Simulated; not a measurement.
**Sr3ScB3O9 with one atom moved: 45Sc NMR of the central transition**

Cell: a structure deposited in the COD, relaxed with PBE at fixed cell and then changed (atom 19 (O) moved by 0.05 Å).

```cif
data_structure
_symmetry_space_group_name_H-M 'P 1'
_symmetry_Int_Tables_number 1
_cell_length_a 7.6458
_cell_length_b 7.6458
_cell_length_c 7.6458
_cell_angle_alpha 105.042
_cell_angle_beta 105.042
_cell_angle_gamma 105.042
_cell_volume 390.41
loop_
_atom_site_label
_atom_site_type_symbol
_atom_site_fract_x
_atom_site_fract_y
_atom_site_fract_z
_atom_site_occupancy
Sr1 Sr 0.34887 0.73872 0.83804 1
Sr2 Sr 0.83804 0.34887 0.73872 1
Sr3 Sr 0.73872 0.83804 0.34887 1
Sr4 Sr 0.65113 0.26128 0.16196 1
Sr5 Sr 0.16196 0.65113 0.26128 1
Sr6 Sr 0.26128 0.16196 0.65113 1
Sc7 Sc 0.50000 0.50000 0.50000 1
Sc8 Sc 0.00000 0.00000 0.00000 1
B9 B 0.96027 0.71010 0.62968 1
B10 B 0.62968 0.96027 0.71010 1
B11 B 0.71010 0.62968 0.96027 1
B12 B 0.03973 0.28990 0.37032 1
B13 B 0.37032 0.03973 0.28990 1
B14 B 0.28990 0.37032 0.03973 1
O15 O 0.01656 0.73967 0.82681 1
O16 O 0.82681 0.01656 0.73967 1
O17 O 0.73967 0.82681 0.01656 1
O18 O 0.98344 0.26033 0.17319 1
O19 O 0.17502 0.97832 0.25647 1
O20 O 0.26033 0.17319 0.98344 1
O21 O 0.19074 0.44553 0.92055 1
O22 O 0.92055 0.19074 0.44553 1
O23 O 0.44553 0.92055 0.19074 1
O24 O 0.80926 0.55447 0.07945 1
O25 O 0.07945 0.80926 0.55447 1
O26 O 0.55447 0.07945 0.80926 1
O27 O 0.43344 0.49312 0.21551 1
O28 O 0.21551 0.43344 0.49312 1
O29 O 0.49312 0.21551 0.43344 1
O30 O 0.56656 0.50688 0.78449 1
O31 O 0.78449 0.56656 0.50688 1
O32 O 0.50688 0.78449 0.56656 1
```

Sites (sets of like atoms) are named by element and the number of their first atom in this list.

The numbers come from a DFT calculation (PBE, plane waves and PAW, scalar-relativistic, 420 eV cutoff, Γ-centred 3×3×3 k-points, Fermi–Dirac smearing 0.02 eV).

45Sc has I = 7/2 and Q = -220.0 mb (Pyykkö 2018); at 14.1 T its Larmor frequency is ν₀ = 146.1 MHz. Only the quadrupole interaction is simulated: positions count from each site's isotropic chemical shift, and J coupling is left out, as are shift anisotropy and dipolar coupling, which fast spinning averages.

Task: Give C_Q, η, the quadrupolar product P_Q = |C_Q|(1 + η²/3)^½, the second-order isotropic shift and the breadth of the pattern (fast magic-angle spinning) for each Sc site.

Result: 

```
site    first shell  C_Q (MHz)     η  P_Q (MHz)  δ_QIS (ppm)  breadth (kHz)
 Sc7  6 O at 2.08 Å      -7.10  0.01       7.10        -6.03           1.89
 Sc8  6 O at 2.14 Å       5.37  0.21       5.41        -3.50           1.16
```

δ_QIS = −(ν_Q²/30ν₀²)[I(I+1) − 3/4](1 + η²/3) × 10⁶ ppm with ν_Q = 3|C_Q|/[2I(2I−1)]; it falls as 1/B₀² in ppm, and the breadth as 1/B₀ in kHz.

The atoms aren't relaxed after the move (largest force 0.8 eV/Å).

The run took 39 s of wall time (2.5 min of CPU time) and 1.6 GiB at its peak, on 4 threads of Arm Neoverse V1 (aarch64; 8 cores open to the job, memory cap 8.0 GiB, no GPU), a shared host with a load of 0.2 a core.
